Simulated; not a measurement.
# Structures of Ru₂C₃: which is lowest?

Plane-wave DFT with scalar-relativistic PAW potentials, cutoff 420 eV, Γ-centred meshes chosen by cell and gap, Gaussian smearing with energies taken to zero width. Every cell was relaxed (cell and atoms) in a run of its own, within the symmetry of its start. Functional: PBE.

Relaxed structures (starts from databases or built by putting these elements on another compound's sites):
A. Pn-3m, 10 atoms in the computed cell, a = 4.795 Å; sites (symmetry × multiplicity) Ru .-3m × 4, C -42.m × 6; start: built
B. P-3m1, 5 atoms in the computed cell, a = 3.206 Å, c = 5.456 Å; sites (symmetry × multiplicity) Ru 3m. × 2, C -3m. × 1 + 3m. × 2; start: built
C. R-3c, 10 atoms in the computed cell, a = 4.853 Å, c = 15.568 Å; sites (symmetry × multiplicity) Ru 3. × 12, C .2 × 18; start: built

Q: Rank them by energy. Could pressure change the order?

A:
```csv
structure,group,E − E(lowest) (meV/atom),V (Å³/atom),gap on mesh (eV)
C,R-3c,0.0,10.58,0.00
B,P-3m1,328,9.72,0.00
A,Pn-3m,594,11.02,0.00
```

C is lowest, 328 meV/atom under B. B is denser by 0.87 Å³/atom, so pressure favours it: ΔE/ΔV, with ΔE in eV and 1 eV/Å³ = 160.2 GPa, gives about 61 GPa for equal enthalpy if both cells were rigid; at such pressures compression changes ΔV much, so this is a scale only. Other structures may lie lower than all of these, and vibrations aren't counted.

Timing: 3 timed runs behind this (PBE cell relaxation; inputs of 5 to 10 atoms) needed 30 s to 2.3 min of wall time each, on one thread of Intel Xeon 6975P-C (Granite Rapids) or Intel Xeon Platinum 8488C (Sapphire Rapids). Launch command: `dft run input.yaml --threads 1 --pin off --max-ram 2560MiB --backend cpu --events-out ev --progress --plain --runs-dir out`. The hosts were shared with other jobs. The program was a development build.
